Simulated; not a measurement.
## KNi₂P₂: input and output

The input, for the program (plane waves, PAW):

```yaml
crystal:
  lattice:
    - [0.0, 4.04061, 0.0]
    - [4.04061, 0.0, 0.0]
    - [2.020305, 2.020305, -4.902195]
  atoms:
    - { symbol: K, position: [0.0, 0.0, 0.0] }
    - { symbol: Ni, position: [0.75, 0.25, 0.5] }
    - { symbol: Ni, position: [0.25, 0.75, 0.5] }
    - { symbol: P, position: [0.376, 0.376, 0.248] }
    - { symbol: P, position: [0.624, 0.624, 0.752] }
  symmetry: { tolerance: 0.0003 }
kpoints:
  mp_grid: { grid: [9, 9, 9], shift: [0, 0, 0] }
  band_path:
    path:
      - [0.0, 0.0, 0.0]
      - [0.5, 0.5, 0.5]
      - [0.5, 0.5, 0.25]
      - [0.0, 0.5, 0.0]
      - [0.0, 0.0, 0.0]
      - [0.0, 0.0, -0.5]
      - [0.0, 0.41507751, -0.29246124]
      - [0.0, 0.58492249, 0.29246124]
      - [0.0, 0.0, 0.0]
      - [0.5, 0.5, 0.5]
      - [0.41507751, 0.58492249, 0.5]
    npoints: 6
magnetization:
  spin_polarized: false
scf:
  occupations: { method: cold, width: 0.2862 }
  lower_state_search: "off"
  max_iter: 200
hamiltonian:
  pseudopotentials: { kind: paw }
  xc: r2scan
basis:
  ecutwfc: 500
  fft_grid_basis: typed
output:
  forces: true
  stress: true
  eigenvalues: true
  bader: true
  populations: true
  elf: true
  write_potential: true
  volumetric_format: npy
  dos:
    e_range: [-12, 8]
    de: 0.05
    projected: { site_lists: { K: [K], Ni: [Ni], P: [P] } }
checkpoint:
  read: saved_state
```

The run starts from an earlier solution of this cell. 

Excerpt of what it printed:

```
Free energy (F): -14753.2037 eV
Harris-Foulkes:  -14753.2037 eV  (|F-HF|=1.49e-10)
Internal energy: -14753.2281 eV  (E = F + TS)
E sigma→0 (E₀):  -14753.2118 eV
Entropy (-TS):   0.0244 eV (4.883 meV/atom)
Fermi energy:    10.6631 eV
--- Per-component energies (eV) ---
  E_band       = -883.2890
  E_kinetic    = 962.5353
  E_local      = -10482.7710  (includes V_loc(G=0)·N_el)
  E_nonlocal   = 1368.6520
  E_hartree    = 4481.7351
  E_xc         = -407.7639
  E_vxc        = -549.0285  (∫ρ·V_xc dr)
  E_paw        = -5237.2008  (= ΣΔE_a)
  E_vpaw       = -1179.8466  (= ΣTr[D̂ρ^β])
  E_aug_tail   = 0.0005  (compensation charges beyond the density's cutoff)
  E_vtau       = 33.7021  (kinetic-family band-sum trace: ∫τ·v_τ [+ j·A + Jᵃ·Aᵃ] dr)
  E_ewald      = -5437.4371
  E_core_change = -0.9780  (= ΣΔE_core)
  E_smearing   = 0.0244  (= −TS)
--- Forces (eV/Å), atoms counted from 1 ---
  atom   1  K      0.0000     0.0000     0.0000
  atom   2  Ni     0.0000     0.0000     0.0000
  atom   3  Ni     0.0000     0.0000     0.0000
  atom   4  P      0.0000     0.0000    -1.3533
  atom   5  P      0.0000     0.0000     1.3533
--- Stress (GPa, compression-positive) ---
       -5.7538       0.0000       0.0000
        0.0000      -5.7538       0.0000
        0.0000       0.0000      -6.1402
  P = ⅓ Tr σ = -5.8826 GPa (-58.826 kbar)
--- Löwdin populations: 5 sites ---
  site symbol       q [e]
     0      K      8.3317
     1     Ni     17.5130
     2     Ni     17.5130
     3      P      5.5169
     4      P      5.5169
  spilling = 0.0111 (of n_electrons = 55.0000)
--- Bader charges: 5 sites ---
  site symbol  charge [e]  shift [e]
     0      K      0.7006     0.0000
     1     Ni      0.2070     0.0061
     2     Ni      0.2071     0.0061
     3      P     -0.5574     0.0061
     4      P     -0.5574     0.0061
```

Origin: a known structure type with other elements, at an estimated volume, so it need not be a known compound. Caveats: no spin polarisation, so a magnetic state may lie lower; wide smearing.

Run time: the run behind this (5 atoms in its input) took 61 s (wall time) on one thread (processor not recorded). The program was a development build.
